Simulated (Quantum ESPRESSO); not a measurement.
# TiTe (P4_2/mmc) in Quantum ESPRESSO: a series of runs

One crystal, TiTe, is run at these levels: revPBE+U, RPBE+U, PW91+U; tasks: single point.

Everything below comes from runs of Quantum ESPRESSO 7.5. Logs are shortened: lines on timing, memory, paths and dates and some standing lists are left out, and cuts for length are marked.

## 1. The crystal as given

The structure is tetragonal, space group P4_2/mmc (No. 131). The conventional cell has a = 4.868 Å, b = 4.868 Å, c = 6.061 Å, α = 90.00°, β = 90.00°, γ = 90.00°. Ti (site symmetry mmm) has 4 Te at 2.87 Å as nearest neighbours. Around Te (site symmetry -4m2) lie 4 Ti at 2.87 Å and 2 Te at 3.03 Å.

The cell comes from a database or a generator and needn't be the stable form of this composition.

## 2. Single point, revPBE+U, collinear spin, antiferromagnetic start

pw.in

```
&CONTROL
  calculation = 'scf'
  prefix = 'pwscf'
  outdir = './tmp'
  pseudo_dir = './pseudo'
  tprnfor = .true.
  tstress = .true.
  disk_io = 'nowf'
/
&SYSTEM
  ibrav = 0
  nat = 4
  ntyp = 3
  ecutwfc = 85
  nbnd = 41
  input_dft = 'revpbe'
  occupations = 'smearing'
  smearing = 'gaussian'
  degauss = 0.00367493
  nspin = 2
  starting_magnetization(1) = 0.1667
  starting_magnetization(2) = -0.1667
  starting_magnetization(3) = 0
/
&ELECTRONS
  conv_thr = 1.6d-07
  electron_maxstep = 100
  mixing_beta = 0.7
  mixing_ndim = 20
/
ATOMIC_SPECIES
Ti1   47.8670 Ti.upf
Ti2   47.8670 Ti.upf
Te   127.6000 Te.upf
CELL_PARAMETERS angstrom
   4.8679880000    0.0000000000    0.0000000000
   0.0000000000    4.8679880000    0.0000000000
   0.0000000000    0.0000000000    6.0606564700
ATOMIC_POSITIONS crystal
Ti1    0.0000000000    0.5000000000    0.0000000000
Ti2    0.5000000000    0.0000000000    0.5000000000
Te     0.0000000000    0.0000000000    0.2500000000
Te     0.0000000000    0.0000000000    0.7500000000
K_POINTS automatic
4 4 3 0 0 0
HUBBARD {ortho-atomic}
U Ti1-3d 2.0
U Ti2-3d 2.0
```

Potentials or basis: unnamed-code NC SR PBE.

The run is started by

```sh
> OMP_NUM_THREADS=1 mpirun -n 2 pw.x -nk 2 -in pw.in > pw.out
```

pw.out:

```text
[... set-up lines left out ...]
     Self-consistent Calculation

     iteration #  1     ecut=    85.00 Ry     beta= 0.70
     Davidson diagonalization with overlap
     ethr =  1.00E-02,  avg # of iterations =  7.5

     =================== HUBBARD OCCUPATIONS ===================
     ------------------------ ATOM    1 ------------------------
     Tr[ns(  1)] (up, down, total) =   2.78405  0.31350  3.09755
     Atomic magnetic moment for atom   1 =   2.47055
     SPIN  1
     eigenvalues:
       0.417  0.426  0.559  0.651  0.731
     eigenvectors (columns):
       0.000 -0.000 -0.675  0.738  0.000
       1.000  0.000  0.000 -0.000  0.000
       0.000 -1.000  0.000  0.000  0.000
      -0.000  0.000  0.738  0.675 -0.000
      -0.000  0.000  0.000  0.000  1.000
     occupation matrix ns (before diag.):
       0.609 -0.000 -0.000  0.046  0.000
      -0.000  0.417 -0.000  0.000  0.000
      -0.000 -0.000  0.426  0.000  0.000
       0.046  0.000  0.000  0.601 -0.000
       0.000  0.000  0.000 -0.000  0.731
     SPIN  2
     eigenvalues:
       0.012  0.024  0.032  0.079  0.166
     eigenvectors (columns):
[... 27 lines left out ...]
      -0.025  0.000  0.000  0.067 -0.000
       0.000  0.000  0.000 -0.000  0.032
     SPIN  2
     eigenvalues:
       0.417  0.426  0.558  0.651  0.730
     eigenvectors (columns):
      -0.000  0.000 -0.677 -0.736  0.000
      -0.000  1.000 -0.000  0.000  0.000
      -1.000 -0.000 -0.000  0.000  0.000
       0.000 -0.000 -0.736  0.677 -0.000
       0.000 -0.000 -0.000  0.000  1.000
     occupation matrix ns (before diag.):
       0.608 -0.000 -0.000 -0.046  0.000
      -0.000  0.426 -0.000  0.000  0.000
      -0.000 -0.000  0.417  0.000  0.000
      -0.046  0.000  0.000  0.600 -0.000
       0.000  0.000  0.000 -0.000  0.730

     Number of occupied Hubbard levels =    6.1924

     Threshold (ethr) on eigenvalues was too large:
     Diagonalizing with lowered threshold

     Davidson diagonalization with overlap
     ethr =  3.87E-04,  avg # of iterations =  5.3

     total energy              =    -673.29970573 Ry
     estimated scf accuracy    <       0.20498876 Ry

     total magnetization       =     0.00 Bohr mag/cell
     absolute magnetization    =     4.97 Bohr mag/cell

     iteration #  2     ecut=    85.00 Ry     beta= 0.70
     Davidson diagonalization with overlap
     ethr =  3.66E-04,  avg # of iterations =  6.3
[... 134 lines left out ...]
     total magnetization       =     0.03 Bohr mag/cell
     absolute magnetization    =     4.58 Bohr mag/cell

     iteration # 16     ecut=    85.00 Ry     beta= 0.70
     Davidson diagonalization with overlap
     ethr =  1.70E-09,  avg # of iterations =  6.4

     Magnetic moment per site  (integrated on atomic sphere of radius R)
     atom   1 (R=0.243)  charge= 10.3322  magn=  1.7555
     atom   2 (R=0.243)  charge= 10.3290  magn= -1.7426
     atom   3 (R=0.243)  charge= 13.6398  magn= -0.0008
     atom   4 (R=0.243)  charge= 13.6398  magn= -0.0008

     End of self-consistent calculation

     =================== HUBBARD OCCUPATIONS ===================
     ------------------------ ATOM    1 ------------------------
     Tr[ns(  1)] (up, down, total) =   2.49071  0.32943  2.82014
     Atomic magnetic moment for atom   1 =   2.16128
     SPIN  1
     eigenvalues:
       0.023  0.250  0.298  0.957  0.964
     eigenvectors (columns):
      -0.000  0.000  0.262 -0.965  0.000
      -1.000 -0.000  0.000  0.000  0.000
       0.000 -1.000  0.000  0.000  0.000
       0.000  0.000  0.965  0.262 -0.000
       0.000  0.000  0.000  0.000  1.000
     occupation matrix ns (before diag.):
       0.912 -0.000 -0.000 -0.166  0.000
      -0.000  0.023  0.000  0.000  0.000
      -0.000  0.000  0.250  0.000  0.000
      -0.166  0.000  0.000  0.343 -0.000
       0.000  0.000  0.000 -0.000  0.964
     SPIN  2
     eigenvalues:
       0.012  0.019  0.022  0.080  0.197
     eigenvectors (columns):
[... 27 lines left out ...]
      -0.026  0.000  0.000  0.070 -0.000
       0.000  0.000  0.000 -0.000  0.023
     SPIN  2
     eigenvalues:
       0.023  0.254  0.274  0.958  0.965
     eigenvectors (columns):
       0.000  0.000 -0.271 -0.963  0.000
      -0.000  1.000  0.000  0.000  0.000
      -1.000 -0.000  0.000 -0.000  0.000
       0.000 -0.000  0.963 -0.271  0.000
       0.000 -0.000  0.000  0.000  1.000
     occupation matrix ns (before diag.):
       0.908 -0.000  0.000  0.178  0.000
      -0.000  0.254 -0.000  0.000  0.000
       0.000 -0.000  0.023  0.000  0.000
       0.178  0.000  0.000  0.325 -0.000
       0.000  0.000  0.000 -0.000  0.965

     Number of occupied Hubbard levels =    5.6310

 ------ SPIN UP ------------

          k = 0.0000 0.0000 0.0000 ( 12881 PWs)   bands (ev):

   -50.5113 -48.8458 -30.0772 -30.0246 -30.0217 -29.9892 -29.9846 -29.9659
   -29.9308 -29.9306 -29.9206 -29.9177 -26.8801 -26.8592 -26.7585 -25.3276
   -25.1952 -24.9354  -5.7269  -3.0493   0.9087   3.6585   3.7033   4.5281
     4.7456   5.7105   5.8847   6.0877   8.8975   8.9769   9.2123   9.4090
    10.0967  10.1070  10.2082  10.5181  10.8155  11.1948  11.3316  11.3567
    11.4415

          k = 0.0000 0.0000 0.2677 ( 12818 PWs)   bands (ev):
[... 100 lines left out ...]
   -50.5113 -48.8458 -30.0773 -30.0229 -30.0216 -29.9896 -29.9846 -29.9657
   -29.9316 -29.9301 -29.9208 -29.9177 -26.8804 -26.8591 -26.7585 -25.3276
   -25.1985 -24.9352  -5.6445  -3.0449   1.0339   2.8340   3.6957   4.5813
     4.7273   5.7986   5.8212   6.7726   8.7544   9.0031   9.2769   9.4150
     9.4253   9.9308  10.0761  10.5945  10.6041  10.9335  11.2977  11.3164
    11.7575

          k = 0.2500 0.0000-0.2677 ( 12841 PWs)   bands (ev):

   -50.5113 -48.8457 -30.0495 -30.0146 -30.0127 -29.9979 -29.9937 -29.9935
   -29.9317 -29.9300 -29.9200 -29.9184 -26.8804 -26.8592 -26.7584 -25.3277
   -25.1985 -24.9352  -5.2288  -4.0597   2.8953   3.1920   3.8274   4.1273
     4.4590   5.7705   5.8074   6.6237   7.3474   8.4720   8.9752   9.1852
     9.3543   9.6540   9.9299  10.2757  10.5388  10.7626  11.4766  11.8757
    12.9387

          k =-0.5000 0.0000 0.0000 ( 12810 PWs)   bands (ev):

   -50.5113 -48.8457 -30.0773 -30.0215 -30.0211 -29.9899 -29.9846 -29.9656
   -29.9324 -29.9295 -29.9210 -29.9176 -26.8807 -26.8591 -26.7585 -25.3277
   -25.2018 -24.9351  -5.5586  -3.0416   1.1809   2.2072   3.7364   4.6365
     4.7247   5.7081   5.8736   7.8313   7.9923   8.5098   9.0066   9.1288
     9.4473   9.7087  10.1562  10.3805  10.3893  11.3310  11.5752  11.6815
    11.8413
[... 21 lines left out ...]
   -50.5112 -48.8457 -30.0494 -30.0133 -30.0107 -29.9978 -29.9938 -29.9933
   -29.9324 -29.9297 -29.9202 -29.9184 -26.8806 -26.8594 -26.7617 -25.3278
   -25.2017 -24.9354  -5.0671  -3.9646   2.6592   3.0586   3.2273   3.8374
     4.1704   5.8908   6.0585   6.6341   8.0480   8.1072   8.5315   8.8832
     9.3767   9.6697  10.0221  10.1332  10.5153  11.0399  11.4842  12.3714
    12.7240

 ------ SPIN DOWN ----------

          k = 0.0000 0.0000 0.0000 ( 12881 PWs)   bands (ev):

   -50.5483 -48.7962 -30.0775 -30.0237 -30.0229 -29.9884 -29.9857 -29.9661
   -29.9309 -29.9309 -29.9207 -29.9178 -26.9158 -26.8922 -26.7967 -25.2893
   -25.1261 -24.8965  -5.7262  -3.0501   0.9132   3.6545   3.7090   4.5122
     4.7577   5.6820   5.8430   6.1094   8.8837   9.0087   9.2267   9.4217
    10.1062  10.1327  10.2402  10.5332  10.8049  11.2372  11.3625  11.3632
    11.4419

          k = 0.0000 0.0000 0.2677 ( 12818 PWs)   bands (ev):
[... 100 lines left out ...]
   -50.5483 -48.7962 -30.0775 -30.0237 -30.0205 -29.9884 -29.9863 -29.9660
   -29.9320 -29.9299 -29.9208 -29.9177 -26.9157 -26.8924 -26.8000 -25.2893
   -25.1260 -24.8968  -5.6320  -3.0484   1.0694   2.6629   3.5812   4.5593
     4.8293   5.6700   6.1669   6.8154   8.4446   8.7755   8.9270   9.7048
     9.8049   9.8100   9.8923  10.7835  10.8856  11.2812  11.4969  11.6150
    11.8701

          k = 0.2500 0.0000-0.2677 ( 12841 PWs)   bands (ev):

   -50.5482 -48.7962 -30.0497 -30.0151 -30.0120 -29.9971 -29.9949 -29.9939
   -29.9318 -29.9302 -29.9200 -29.9185 -26.9157 -26.8925 -26.8000 -25.2893
   -25.1260 -24.8968  -5.2163  -4.0582   2.8885   3.0562   3.7314   4.0029
     4.6246   5.6133   6.1955   6.4990   7.4223   8.5226   8.7405   8.9050
     9.6759   9.9328  10.1076  10.2831  10.3958  11.1423  11.4823  12.2562
    12.4732

          k =-0.5000 0.0000 0.0000 ( 12810 PWs)   bands (ev):

   -50.5483 -48.7962 -30.0775 -30.0238 -30.0179 -29.9884 -29.9869 -29.9658
   -29.9331 -29.9290 -29.9208 -29.9177 -26.9155 -26.8927 -26.8033 -25.2893
   -25.1260 -24.8972  -5.5327  -3.0478   1.2711   1.9581   3.4721   4.6331
     4.9055   5.5766   6.5295   7.1764   7.7796   8.6314   8.6579   9.4042
     9.5348   9.7921  10.2633  11.0670  11.1777  11.2064  11.2511  11.5710
    12.7467
[... 21 lines left out ...]
   -50.5482 -48.7962 -30.0496 -30.0138 -30.0101 -29.9971 -29.9947 -29.9937
   -29.9328 -29.9295 -29.9202 -29.9185 -26.9158 -26.8927 -26.8033 -25.2894
   -25.1293 -24.8970  -5.0545  -3.9619   2.4369   3.1338   3.1790   3.8696
     4.2349   5.7565   6.3081   6.6904   7.3383   8.1812   8.8678   8.9714
     9.7315   9.7607   9.9392  10.4491  10.5630  10.5905  11.9092  12.3436
    12.7612

     the Fermi energy is     7.2679 ev

!    total energy              =    -673.48247981 Ry
     estimated scf accuracy    <       0.00000015 Ry
     smearing contrib. (-TS)   =      -0.00015013 Ry
     internal energy E=F+TS    =    -673.48232968 Ry

     The total energy is F=E-TS. E is the sum of the following terms:
     one-electron contribution =    -429.00847668 Ry
     hartree contribution      =     227.11814252 Ry
     xc contribution           =    -145.28535632 Ry
     ewald contribution        =    -326.42063311 Ry
     Hubbard energy            =       0.11399390 Ry

     total magnetization       =     0.03 Bohr mag/cell
     absolute magnetization    =     4.58 Bohr mag/cell

     convergence has been achieved in  16 iterations

     Forces acting on atoms (cartesian axes, Ry/au):

     atom    1 type  1   force =     0.00000000    0.00000000    0.00000000
     atom    2 type  2   force =     0.00000000    0.00000000    0.00000000
     atom    3 type  3   force =     0.00000000    0.00000000    0.00009880
     atom    4 type  3   force =     0.00000000    0.00000000   -0.00009880

     Total force =     0.000140     Total SCF correction =     0.000763
     SCF correction compared to forces is large: reduce conv_thr to get better values

     Computing stress (Cartesian axis) and pressure

          total   stress  (Ry/bohr**3)                   (kbar)     P=       32.22
  -0.00003393   0.00000000   0.00000000           -4.99        0.00        0.00
   0.00000000  -0.00002838   0.00000000            0.00       -4.17        0.00
   0.00000000   0.00000000   0.00071940            0.00        0.00      105.83

=------------------------------------------------------------------------------=
   JOB DONE.
=------------------------------------------------------------------------------=
```

Wall time 4.7 min (2 MPI ranks of Arm Neoverse V2, shared host); peak memory 1 GiB.

Results:

```
Free energy                                           : -9163.1959 eV
Pressure                                              : 3.2 GPa
Band gap on the k mesh                                : none (metal or under the smearing width)
Net moment                                            : 0.03 μB per cell
Absolute moment                                       : 4.58 μB per cell
Site moments                                          : Ti +1.76, -1.74; Te -0.00 μB
Valence electrons inside the program's atomic spheres : Ti 10.33; Te 13.64
```

Forces on the atoms (eV/Å):
```
Ti   0.000  0.000  0.000
Ti   0.000  0.000  0.000
Te   0.000  0.000  0.003
Te   0.000  0.000 -0.003
```

Levels at points of the mesh, in eV from the Fermi level:
Spin up:
| k point | band 26 | band 27 | band 28 | band 29 | band 30 | band 31 |
| --- | --- | --- | --- | --- | --- | --- |
| (0.00, 0.00, 0.00) | -1.56 | -1.38 | -1.18 | 1.63 | 1.71 | 1.94 |
| (0.00, -0.50, 0.00) | -1.67 | -0.71 | -0.13 | 0.55 | 1.34 | 1.41 |
| (-0.50, -0.50, 0.00) | -1.39 | -1.13 | -0.18 | 0.20 | 0.50 | 0.85 |
| (-0.50, 0.00, 0.00) | -1.56 | -1.39 | 0.56 | 0.72 | 1.24 | 1.74 |
Spin down:
```
             k point  band 24  band 25  band 26  band 27  band 28  band 29  band 30  band 31  band 32  band 33
  (0.00, 0.00, 0.00)    -2.76    -2.51    -1.59    -1.42    -1.16     1.62     1.74     1.96     2.15     2.84
 (0.00, -0.50, 0.00)    -2.65    -2.54    -1.60    -1.42     0.57     0.76     1.27     1.72     1.89     2.22
(-0.50, -0.50, 0.00)    -2.38    -2.24    -1.40    -1.16    -0.16     0.18     0.52     0.85     1.83     2.24
 (-0.50, 0.00, 0.00)    -2.63    -2.36    -1.69    -0.74    -0.09     0.51     1.36     1.39     2.14     2.27
```

Eigenvalues of the final occupation matrices:
```
    site  spin  trace               eigenvalues
Ti1 1 3d     1   2.49  0.02 0.25 0.30 0.96 0.96
Ti1 1 3d     2   0.33  0.01 0.02 0.02 0.08 0.20
Ti2 2 3d     1   0.34  0.01 0.02 0.02 0.08 0.20
Ti2 2 3d     2   2.47  0.02 0.25 0.27 0.96 0.97
```

Caveat: the k mesh is coarse; the potentials were made for another functional, which shifts forces and pressure; the U is typed as a test and isn't derived for this compound.

[end of part 1 of 2]
